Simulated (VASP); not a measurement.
# SnTe (Fm-3m) in VASP: single point with PBE+D3(BJ)

Aim: the single point of SnTe with PBE+D3(BJ).

Program: VASP 6.6.1. These are calculated values, not measurements. Logs are shortened: lines on timing, memory, paths and dates and some standing lists are left out, and cuts for length are marked.

**The experiment to reproduce.**

From a printed reference work, textbook, for a bulk crystal of SnTe at 300 K: band gap 0.18 eV (direct).

The runs below are set against these values where they give the same quantity.

## (1) The cell of the first run

It takes space group Fm-3m (No. 225, cubic). The conventional cell has a = 6.302 Å, b = 6.302 Å, c = 6.302 Å, α = 90.00°, β = 90.00°, γ = 90.00°. Sn (site symmetry m-3m) has 6 Te at 3.15 Å within 4.1 Å. Within 4.1 Å of Te (site symmetry m-3m) lie 6 Sn at 3.15 Å.

## (2) Single point, PBE+D3(BJ)

INCAR reads:

```
SYSTEM = SnTe
PREC     = Accurate       ! precision mode
ENCUT    = 500            ! plane-wave cutoff, eV
EDIFF    = 1E-6           ! SCF threshold, eV
ISMEAR   = 0              ! smearing method
SIGMA    = 0.3            ! smearing width, eV
LREAL    = .False.        ! projectors in reciprocal space
LASPH    = .True.         ! aspherical terms in the spheres
NELM     = 120            ! most SCF steps
ALGO     = Normal         ! electronic algorithm
ISIF     = 2              ! what is computed and relaxed
LWAVE    = .False.        ! write WAVECAR
LCHARG   = .False.        ! write CHGCAR
GGA      = PE             ! functional
IVDW     = 12             ! dispersion correction
NBANDS   = 28             ! bands
GGA_COMPAT= .False.
```

KPOINTS reads:

```
regular mesh
0
Gamma
  4 4 4
  0 0 0
```

POSCAR reads:

```
SnTe
1.0
    0.0000000000      3.1508500000      3.1508500000
    3.1508500000      0.0000000000      3.1508500000
    6.3017000000      6.3017000000      0.0000000000
Sn Te
2 2
Direct
    0.0000000000      0.0000000000      0.0000000000
    0.0000000000      0.0000000000      0.5000000000
    0.5000000000      0.5000000000      0.2500000000
    0.5000000000      0.5000000000      0.7500000000
```

Potentials or basis: VASP PAW PBE potentials, release 64 (Sn_d, Te).

Launch:

```bash
$ cat potpaw_PBE.64/Sn_d/POTCAR potpaw_PBE.64/Te/POTCAR > POTCAR
$ mpirun -np 1 vasp_std > vasp.out
```

OUTCAR:

```text
SYSTEM = SnTe
   PREC = Accurate
   ENCUT = 500
   EDIFF = 1E-6
   ISMEAR = 0
   LREAL = .False.
   LASPH = .True.
   NELM = 120
   ISIF = 2
   GGA = PE
   IVDW = 12
 IVDW          = 12

 ion  position               nearest neighbor table
   1  0.000  0.000  0.000-   4 3.15   3 3.15   4 3.15   3 3.15   4 3.15   3 3.15
   2  0.000  0.000  0.500-   3 3.15   3 3.15   4 3.15   3 3.15   4 3.15   4 3.15
   3  0.500  0.500  0.250-   1 3.15   1 3.15   2 3.15   1 3.15   2 3.15   2 3.15
   4  0.500  0.500  0.750-   2 3.15   1 3.15   2 3.15   1 3.15   2 3.15   1 3.15

  LATTYP: Found a trigonal (rhomboedric) cell.
 ALAT       =     7.7179747560
 COS(alpha) =     0.8333333333

  Lattice vectors:

 A1 = (   6.3017000000,   3.1508500000,  -3.1508500000)
 A2 = (   3.1508500000,   3.1508500000,  -6.3017000000)
 A3 = (   3.1508500000,   6.3017000000,  -3.1508500000)

Analysis of symmetry for initial positions (statically):
=====================================================================
 Subroutine PRICEL returns following result:

  LATTYP: Found a face centered cubic cell.
 ALAT       =     6.3017000000

  Lattice vectors:

 A1 = (   0.0000000000,   3.1508500000,   3.1508500000)
 A2 = (   3.1508500000,   0.0000000000,   3.1508500000)
 A3 = (   3.1508500000,   3.1508500000,   0.0000000000)

   2 primitive cells build up your supercell.

 Routine SETGRP: Setting up the symmetry group for a
 trigonal (rhombohedral) supercell.

 Subroutine GETGRP returns: Found 12 space group operations
 (whereof 12 operations were pure point group operations)
 out of a pool of 12 trial point group operations.

The static configuration has the point symmetry D_3d.

Analysis of symmetry for dynamics (positions and initial velocities):
=====================================================================
 Subroutine PRICEL returns following result:

  LATTYP: Found a face centered cubic cell.
 ALAT       =     6.3017000000

  Lattice vectors:

 A1 = (   0.0000000000,   3.1508500000,   3.1508500000)
 A2 = (   3.1508500000,   0.0000000000,   3.1508500000)
 A3 = (   3.1508500000,   3.1508500000,   0.0000000000)

   2 primitive cells build up your supercell.

 Routine SETGRP: Setting up the symmetry group for a
 trigonal (rhombohedral) supercell.

 Subroutine GETGRP returns: Found 12 space group operations
 (whereof 12 operations were pure point group operations)
 out of a pool of 12 trial point group operations.

The dynamic configuration has the point symmetry D_3d.

 Subroutine INISYM returns: Found 12 space group operations
 (whereof 12 operations are pure point group operations),
 and found     2 'primitive' translations

----------------------------------------------------------------------------------------

                                     Primitive cell

  volume of cell :      62.5624

  direct lattice vectors                    reciprocal lattice vectors
     0.000000000  3.150850000  3.150850000    -0.158687338  0.158687338  0.158687338
     3.150850000  0.000000000  3.150850000     0.158687338 -0.158687338  0.158687338
     3.150850000  3.150850000  0.000000000     0.158687338  0.158687338 -0.158687338

  length of vectors
     4.455974803  4.455974803  4.455974803     0.274854533  0.274854533  0.274854533

  position of ions in fractional coordinates (direct lattice)
     0.000000000  0.000000000  0.000000000
     0.500000000  0.500000000  0.500000000

  ion indices of the primitive-cell ions
   primitive index   ion index
                 1           1
                 2           3

----------------------------------------------------------------------------------------

 KPOINTS: regular mesh

Automatic generation of k-mesh.
 Grid dimensions read from file:
 generate k-points for:    4    4    4

 Generating k-lattice:

  Cartesian coordinates                     Fractional coordinates (reciprocal lattice)
    -0.039671835  0.039671835  0.039671835     0.250000000  0.000000000  0.000000000
     0.039671835 -0.039671835  0.039671835     0.000000000  0.250000000  0.000000000
     0.019835917  0.019835917 -0.019835917     0.000000000  0.000000000  0.250000000

  Length of vectors
     0.068713633  0.068713633  0.034356817

  Shift w.r.t. Gamma in fractional coordinates (k-lattice)
     0.000000000  0.000000000  0.000000000

 Subroutine IBZKPT returns following result:
 ===========================================

 Found     13 irreducible k-points:

 Following reciprocal coordinates:
            Coordinates               Weight
  0.000000  0.000000  0.000000      1.000000
  0.250000  0.000000  0.000000      6.000000
  0.500000  0.000000  0.000000      3.000000
  0.250000  0.250000  0.000000      6.000000
  0.500000  0.250000  0.000000      6.000000
 -0.250000  0.250000  0.000000      6.000000
  0.000000  0.000000  0.250000      2.000000
  0.250000  0.000000  0.250000      6.000000
  0.500000  0.000000  0.250000      6.000000
 -0.250000  0.000000  0.250000      6.000000
  0.500000  0.250000  0.250000     12.000000
  0.000000  0.000000  0.500000      1.000000
  0.500000  0.000000  0.500000      3.000000
   k-points           NKPTS =     13   k-points in BZ     NKDIM =     13   number of bands    NBANDS=     28
   number of dos      NEDOS =    301   number of ions     NIONS =      4
   total plane-waves  NPLWV =  71680
   dimension x,y,z NGX =    32 NGY =   32 NGZ =   70
   dimension x,y,z NGXF=    64 NGYF=   64 NGZF=  140
   ions per type =               2   2
   NGX,Y,Z   is equivalent  to a cutoff of  11.94, 11.94, 13.06 a.u.
   NGXF,Y,Z  is equivalent  to a cutoff of  23.88, 23.88, 26.12 a.u.
 SYSTEM =  SnTe
   PREC   = accura    normal or accurate (medium, high low for compatibility)
   ISTART =      0    job   : 0-new  1-cont  2-samecut
   ICHARG =      2    charge: 1-file 2-atom 10-const
   ISPIN  =      1    spin polarized calculation?
   LNONCOLLINEAR =      F non collinear calculations
   LSORBIT =      F    spin-orbit coupling
   LASPH  =      T    aspherical Exc in radial PAW
   ENCUT  =  500.0 eV  36.75 Ry    6.06 a.u.   8.12  8.12 16.25*2*pi/ulx,y,z
   NELM   =    120;   NELMIN=  2; NELMDL= -5     # of ELM steps
   EDIFF  = 0.1E-05   stopping-criterion for ELM
   LREAL  =      F    real-space projection
   EDIFFG = 0.1E-04   stopping-criterion for IOM
   NSW    =      0    number of steps for IOM
   IBRION =     -1    ionic relax: 0-MD 1-quasi-New 2-CG
   NFREE  =      0    steps in history (QN), initial steepest desc. (CG)
   ISIF   =      2    stress and relaxation
   ISYM   =      2    0-nonsym 1-usesym 2-fastsym
   POTIM  = 0.5000    time-step for ionic-motion
   TEBEG  =    0.0;   TEEND  =   0.0 temperature during run
   PSTRESS=    0.0 pullay stress
   NELECT =      40.0000    total number of electrons
   NUPDOWN=      -1.0000    fix difference up-down
   EMIN   =  10.00;   EMAX   =-10.00  energy-range for DOS
   EFERMI =   0.00;   METHOD = LEGACY
   ISMEAR =     0;   SIGMA  =   0.30  broadening in eV -4-tet -1-fermi 0-gaus
   EFERMI_NEDOS =   21; number of points for ismear=-14 and -15
   IALGO  =     38    algorithm
   IMIX   =      4    mixing-type and parameters
     AMIX     =   0.40;   BMIX     =  1.00
     AMIX_MAG =   1.60;   BMIX_MAG =  1.00
  volume/ion in A,a.u.               =      31.28       211.10
  Fermi-wavevector in a.u.,A,eV,Ry     =   1.119387  2.115336 17.048485  1.253028
  Thomas-Fermi vector in A             =   2.256026
   LORBIT       =      0    0 simple, 1 ext, 2 COOP (PROOUT), +10 PAW based schemes
   GGA     = PE    functional components
   LHFCALC =     F    Hartree Fock is set to
   AEXX    =    0.0000 exact exchange contribution
   IVDW    =    12    specifies the selected vdW correction
   LEPSILON=     F    determine dielectric tensor
   LRPA    =     F    only Hartree local field effects (RPA)
 non-spin polarized calculation
 Gauss-broadening in eV      SIGMA  =   0.30
  energy-cutoff  :      500.00
  volume of cell :      125.12
 maximum number of plane-waves:      3207
   NGX = 17   NGY = 17   NGZ = 33

 number of electron      40.0000010 magnetization

 Free energy of the ion-electron system (eV)
  ---------------------------------------------------
  ext. energy  EPLUGINS =         0.00000000
  ---------------------------------------------------
  free energy    TOTEN  =       -15.10258170 eV

  energy without entropy =      -15.06938477  energy(sigma->0) =      -15.08598323

 E-fermi :   6.9928     XC(G=0):  -9.5015

 val. band max:        6.9667548362   @ k =   0.0000   0.0000   0.0000
 cond. band min:       7.0560726527   @ k =   0.0000   0.0000   0.0000
 fundamental gap:      0.0893178165
 Fermi energy:         6.9927810474

 k-point     1 :       0.0000    0.0000    0.0000
  band No.  band energies     occupation
      1     -14.9716      2.00000
      2     -14.9716      2.00000
      3     -14.9658      2.00000
      4     -14.9658      2.00000
      5     -14.9566      2.00000
      6     -14.9566      2.00000
[... 20 lines left out ...]
     27      11.7025      0.00000
     28      11.7027      0.00000

 k-point     2 :       0.2500    0.0000    0.0000
  band No.  band energies     occupation
      1     -14.9759      2.00000
      2     -14.9678      2.00000
      3     -14.9657      2.00000
      4     -14.9651      2.00000
      5     -14.9564      2.00000
      6     -14.9559      2.00000
[... 20 lines left out ...]
     27      11.1923      0.00000
     28      12.0764      0.00000

 k-point     3 :       0.5000    0.0000    0.0000
  band No.  band energies     occupation
      1     -14.9812      2.00000
      2     -14.9701      2.00000
      3     -14.9666      2.00000
      4     -14.9605      2.00000
      5     -14.9598      2.00000
      6     -14.9554      2.00000
[... 275 lines left out ...]
      3     -14.9687      2.00000
      4     -14.9687      2.00000
      5     -14.9528      2.00000
      6     -14.9528      2.00000
[... 20 lines left out ...]
     27      12.0769      0.00000
     28      12.0769      0.00000

 k-point    13 :       0.5000    0.0000    0.5000
  band No.  band energies     occupation
      1     -14.9753      2.00000
      2     -14.9753      2.00000
      3     -14.9627      2.00000
      4     -14.9627      2.00000
      5     -14.9567      2.00000
      6     -14.9567      2.00000
[... 20 lines left out ...]
     27      11.1927      0.00000
     28      11.1927      0.00000

------------------------ aborting loop because EDIFF is reached ----------------------------------------

 Edisp (eV)   -1.60367

 E8    (eV) :    -0.7558

  FORCE on cell =-STRESS in cart. coord.  units (eV):
  Direction    XX          YY          ZZ          XY          YZ          ZX
  --------------------------------------------------------------------------------------
  -------------------------------------------------------------------------------------
  Total       0.03600     0.03600     0.03600    -0.01696     0.01696     0.01696
  in kB       0.46093     0.46093     0.46093    -0.21712     0.21712     0.21712
  external pressure =        0.46 kB  Pullay stress =        0.00 kB

 VOLUME and BASIS-vectors are now :
 -----------------------------------------------------------------------------
  energy-cutoff  :      500.00
  volume of cell :      125.12
      direct lattice vectors                 reciprocal lattice vectors
     0.000000000  3.150850000  3.150850000    -0.158687338  0.158687338  0.158687338
     3.150850000  0.000000000  3.150850000     0.158687338 -0.158687338  0.158687338
     6.301700000  6.301700000  0.000000000     0.079343669  0.079343669 -0.079343669

 POSITION                                       TOTAL-FORCE (eV/Angst)
 -----------------------------------------------------------------------------------
      0.00000      0.00000      0.00000         0.000000      0.000000     -0.000000
      3.15085      3.15085      0.00000        -0.000000     -0.000000      0.000000
      3.15085      3.15085      3.15085        -0.000000     -0.000000     -0.000000
      6.30170      6.30170      3.15085         0.000000     -0.000000      0.000000
 -----------------------------------------------------------------------------------
    total drift:                                0.000000     -0.000000     -0.000000

  FREE ENERGIE OF THE ION-ELECTRON SYSTEM (eV)
  ---------------------------------------------------
  free  energy   TOTEN  =       -16.7062482932 eV

  energy  without entropy=      -16.6730513590  energy(sigma->0) =      -16.68964983
```

Run time: 44 s. Hardware: 1 thread of Intel Xeon 8481C, shared host; peak memory 0.27 GiB.

What came out:

```yaml
Free_energy: -16.7062 eV
Pressure: 0.0 GPa
Band_gap_on_the_k_mesh: 0.09 eV
Dispersion_energy_per_atom: -0.401 eV
```

Caveat: three body term missing; so wide a smearing shifts energies and pressures; semilocal functionals underestimate gaps, and a narrow one can read as zero; spin-orbit coupling is left out, which moves the levels of the heavy elements.

## (3) How close it comes

Step 2. A measured gap of SnTe is 0.18 eV (direct; 300 K; a printed reference work, textbook); the calculated 0.09 eV misses it by -0.09 eV. Spin-orbit coupling on Sn, Te is left out. The value is that of PBE+D3(BJ) on a finite k mesh, which can miss the band edges, without temperature or zero-point motion. Semilocal functionals fall short of measured gaps as a rule.
